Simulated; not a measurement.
The cell is B₄Sb₃P as one 8-atom ordering (R3m) on the zincblende lattice; cell and atoms were relaxed with r2SCAN. It is trigonal, R3m (No. 160); a = 3.598 Å, c = 35.252 Å in the conventional setting, 16.47 Å³ an atom. P is surrounded by 4 B at 1.94–2.16 Å; Sb is surrounded by 4 B at 2.22–2.29 Å; Sb is surrounded by 4 B at 2.22–2.26 Å; Sb is surrounded by 4 B at 2.23–2.26 Å; B is surrounded by 3 P at 2.16 Å and 1 Sb at 2.29 Å; B is surrounded by 4 Sb at 2.22–2.26 Å; B is surrounded by 1 P at 1.94 Å and 3 Sb at 2.23 Å.

```yaml
crystal:
  lattice:
    - [1.79914, 1.03873, 11.75064]
    - [-1.79914, 1.03873, 11.75064]
    - [0.00000, -2.07747, 11.75064]
  atoms:
    - { symbol: P, position: [0.99825, 0.99825, 0.99825] }
    - { symbol: Sb, position: [0.74700, 0.74700, 0.74700] }
    - { symbol: Sb, position: [0.50032, 0.50032, 0.50032] }
    - { symbol: Sb, position: [0.25355, 0.25355, 0.25355] }
    - { symbol: B, position: [0.68214, 0.68214, 0.68214] }
    - { symbol: B, position: [0.43612, 0.43612, 0.43612] }
    - { symbol: B, position: [0.18947, 0.18947, 0.18947] }
    - { symbol: B, position: [0.94316, 0.94316, 0.94316] }
```

The questions ask for values computed with an electronic-structure code on this geometry. No magnetic order. The prototype was imposed, so other structures may be more stable.

**Question.** What gap does r2SCAN give, and where are the band edges?

**Answer.** The r2SCAN gap is indirect, 0.65 eV (Γ to k = (0.289, 0.289, -0.146)), below the direct gap of 0.89 eV at Γ.

**Question.** Estimate the gap with PBE+SOC on 8×8×8.

**Answer.** PBE+SOC gives an indirect gap of 0.45 eV, from Γ to k = (0.289, 0.289, -0.146); the least direct gap is 0.67 eV at Γ. The gap differs by -0.20 eV from r2SCAN's.

**Question.** How does the gap change from r2SCAN to HSE06 (6×6×6)?

**Answer.** With HSE06 the valence top lies at Γ and the conduction bottom at k = (0.289, 0.289, -0.146), 1.08 eV higher; the smallest vertical gap, at Γ, is 1.42 eV. The gap differs by +0.43 eV from r2SCAN's.

**Question.** What do these levels agree on?

**Answer.** All these functionals give a gap of the same kind, indirect.

Only the levels marked +SOC include spin-orbit coupling.

Where an edge lies off the special points, it is a point of the mesh or the k point where a search put PBE's edge or least direct gap, reused for the other functionals, whose own edges may lie a little apart.

Coordinates of k points refer to the reciprocal vectors of the primitive cell of the runs.

PBE's own run along the path (0.56 eV) came before the search for the edges and missed one, so it isn't listed.

Run times: 7 timed runs behind this (inputs of 8 atoms) took 19 s to 10 min of wall time each (median 77 s), on 4 threads of Arm Neoverse V1. Of these: PBE band structure, 19 s; r2SCAN single point, 21 s; PBE relaxation, 58 s; r2SCAN relaxation, 77 s; HSE06 single point, 9.5 min. Launch command: `dft run input.yaml --threads 4 --pin off --max-ram 6451MiB --backend cpu --events-out ev --progress --plain --runs-dir out`. The times give a sense of scale, and aren't a controlled comparison. The hosts were shared, and the program was a development build.
